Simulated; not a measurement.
# ThS2 in the fluorite structure

Method: PBE, scalar-relativistic; no spin polarisation; PAW, 420 eV, Γ-centred 6×6×6 mesh, 0.05 eV Gaussian smearing; PAW files: the program's generated set soft_2.

```yaml
crystal:
  lattice:
    - [0.00000, 3.33783, 3.33783]
    - [3.33783, 0.00000, 3.33783]
    - [3.33783, 3.33783, 0.00000]
  atoms:
    - { symbol: Th, position: [0.00000, 0.00000, 0.00000] }
    - { symbol: S, position: [0.25000, 0.25000, 0.25000] }
    - { symbol: S, position: [0.75000, 0.75000, 0.75000] }
```

This is a trial structure; measured cells of the compound in the Crystallography Open Database are in space group Pnma.

The run above is the reference. The same cell was run again with other input settings; several of them aren't fit for production, so the rows show the settings' effect and aren't properties of the material.

| keys changed | outcome | ΔE (meV/atom) | P (GPa) | gap on the mesh (eV) | cell moment (μB) | largest force component (eV/Å) | SCF iterations | rough core-seconds | new warnings |
| --- | --- | --- | --- | --- | --- | --- | --- | --- | --- |
| none (reference) | converged | 0.0 | 0.0 | 2.60 | – | 0.000 | – | – | – |
| scf.n_extra_bands: 32; scf.occupations.method: "gaussian" → "cold"; scf.occupations.width: 0.05 → 0.15; kpoints.mp_grid.grid: [6, 6, 6] → [2, 2, 2] | converged | 78.0 | 1.4 | 2.61 | – | 0.000 | 7 | 0.9 | – |
| basis.ecutwfc: 420 → "550 eV"; hamiltonian.pseudopotentials: {"kind": "nc"} | converged | – | 0.2 | 2.50 | – | 0.000 | 7 | 2.1 | cutoff below recommended |
| scf.mixing.algorithm: "msr1"; scf.mixing.beta: 0.5; basis.xc_grid: 3; hamiltonian.xc: "pbe" → "lda" | converged | – | -5.0 | 2.40 | – | 0.000 | 7 | 1.9 | – |
| basis.ecutwfc: 420 → "700 eV" | converged | -0.7 | 0.0 | 2.60 | – | 0.000 | 6 | 2.8 | – |
| basis.ecutrho_ratio: 4 → 12 | converged | 0.0 | 0.0 | 2.60 | – | 0.000 | 6 | 2.3 | – |

ΔE is the energy with the smearing extrapolated to zero. It is left out where the change alters the Hamiltonian or the spin treatment. The varied runs start from atomic densities (corrected by the program's trained start where that serves), with the default search for lower states unless a row changes it.

Q: What happens with these changes: basis.ecutrho_ratio: 4 → 8; scf.mixing.preconditioner: "kerker_dos"; hamiltonian.hubbard: {"sites": [{"species": "Th", "l": "f", "u_eff": 8.0}], "double_counting": "amf"}?

A: outcome converged, P (GPa) -0.1, gap on the mesh (eV) 2.62, largest force component (eV/Å) 0.000, SCF iterations 8, rough core-seconds 4.

Other pseudopotential files need their own cutoff; where it is too low, pressure and moments show the cutoff and not the files.

3 further runs (cut off, refused for memory, with changed atoms or starts, or in doubt) are left out.

For this crystal the k-mesh misses a band edge: under PBE at the relaxed cell a band path gives a gap of 2.55 eV where the mesh alone gives 2.60 eV, so gaps on the mesh are upper bounds.

Of the reference: Kohn–Sham gaps of semilocal functionals lie under measured ones, often by a third or more. No spin–orbit coupling, a notable omission for heavy elements.
